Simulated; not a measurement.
## VGa₂N₂: which spin order is lowest?

Level of theory: DFT PBE, scalar-relativistic, plane waves, PAW. All cells share a 420 eV cutoff and Γ-centred k meshes spaced about 0.3 Å⁻¹ or finer (0.25 for metals, 2π included). Collinear spin where magnetic atoms keep a moment.

The cell below was relaxed from parallel moments. Cell and atoms were then relaxed again from each of the other starts listed; signs follow the order of the atoms, and wave vectors are in units of this cell's reciprocal vectors.

```yaml
crystal:
  lattice:
    - [2.92945, 0.00000, 0.00000]
    - [-1.46473, 2.53698, 0.00000]
    - [0.00000, 0.00000, 8.41290]
  atoms:
    - { symbol: V, position: [0.00000, 0.00000, 0.00000] }
    - { symbol: Ga, position: [0.33333, 0.66667, 0.68208] }
    - { symbol: Ga, position: [0.66667, 0.33333, 0.31792] }
    - { symbol: N, position: [0.33333, 0.66667, 0.13899] }
    - { symbol: N, position: [0.66667, 0.33333, 0.86101] }
```

A. cell doubled with wave vector (0, ½, 0), moments reversed in the second half
B. parallel moments
C. no spin polarisation
D. cell doubled with wave vector (0, 0, ½), moments reversed in the second half

Question: Which order is lowest, and what are the energies and moments?

Answer: B (ferromagnetic moments up to 0.7 μB) is level with D within the noise.

```tsv
start	ends with	ΔE (meV/atom)	largest site moment (μB)	net moment (μB/atom)	V (Å³/atom)	gap on mesh (eV)	group
B	ferromagnetic	0	0.65	0.16	12.50	0.00	P-3m1
D	opposed	0	0.70	0.00	12.54	0.00	P-3m1
A	no moments	4	0.00	0.00	12.42	0.00	P-3m1
C	no moments	4	0.00	0.00	12.42	0.00	P-3m1
```

Only these collinear orders were computed, and a start whose moments die out ends in the non-magnetic state.

For metals, differences of a few meV/atom aren't resolved. Weakly bound directions are ill-defined at this level, which has no dispersion term.

Cost: 4 of the runs behind this (PBE cell relaxation; inputs of 5 to 10 atoms) took 29 s to 5.6 min of wall time each, on one thread of Intel Xeon 6975P-C (Granite Rapids). Launch command: `dft run input.yaml --threads 1 --pin off --max-ram 2560MiB --backend cpu --events-out ev --progress --plain --runs-dir out`. The hosts were shared with other jobs. The program was a development build.
